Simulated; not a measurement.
All numbers below come from DFT PBE, scalar-relativistic, plane waves, PAW. Cutoff 420 eV, Γ-centred meshes of about 0.25 Å⁻¹ or finer for metals and 0.3 Å⁻¹ for insulators (2π included), Gaussian smearing. No spin polarisation.

This relaxed Sn4F3 cell comes from a structure search over trial cells.

```xyz
14
Lattice="4.1141 0.0000 0.0000 0.0000 4.1141 0.0000 0.0000 0.0000 17.2551" Properties=species:S:1:pos:R:3 pbc="T T T"
Sn    2.0571    0.0000    1.4960
Sn    0.0000    2.0571   15.7591
Sn    0.0000    2.0571    4.5230
Sn    2.0571    0.0000   12.7321
Sn    0.0000    2.0571   10.9849
Sn    2.0571    0.0000    6.2702
Sn    0.0000    2.0571    7.8783
Sn    2.0571    0.0000    9.3767
F     2.0571    2.0571    0.0000
F     0.0000    0.0000    0.0000
F     2.0571    2.0571   14.2689
F     0.0000    0.0000   14.2689
F     0.0000    0.0000    2.9862
F     2.0571    2.0571    2.9862
```

Wave vectors count in units of this cell's reciprocal vectors.

Question: Is it a true minimum?

Answer: It is unstable on this q mesh. The phonons at Γ go imaginary, to 71i cm⁻¹ at q = (0.00, 0.00, 0.00). (Phonon run: 8×8×2 k mesh, Gaussian smearing of 0.10 eV.) A kick in a repeat of the cell lowered it by 10 meV/atom on a coarse mesh, into P2_1, which no converged run confirmed. Sn on its first site has 8 F at 2.54 Å; around Sn on its second site lie 4 F at 2.57 Å and 5 Sn at 3.36–3.39 Å; Sn on its third site is surrounded by 1 Sn at 3.11 Å and 8 Sn at 3.32–3.39 Å; F on a site of symmetry -4m2 has 4 Sn at 2.54 Å and 6 F at 2.91–2.99 Å; 2 more sites not described.

Phonons of metals hang on the k mesh and the smearing.

Wall times, where recorded: PBE cell relaxation (14 atoms), 3.7 min on one thread; PBE phonon run, 8.2 min on 3 threads. They ran on Intel Xeon 6975P-C (Granite Rapids). Launch command of the longer: `dft run input.yaml --threads 3 --pin off --max-ram 7680MiB --backend cpu --events-out ev --progress --plain --runs-dir out`. Each time covers all that its run computed. The hosts were shared with other jobs. The program was a development build.
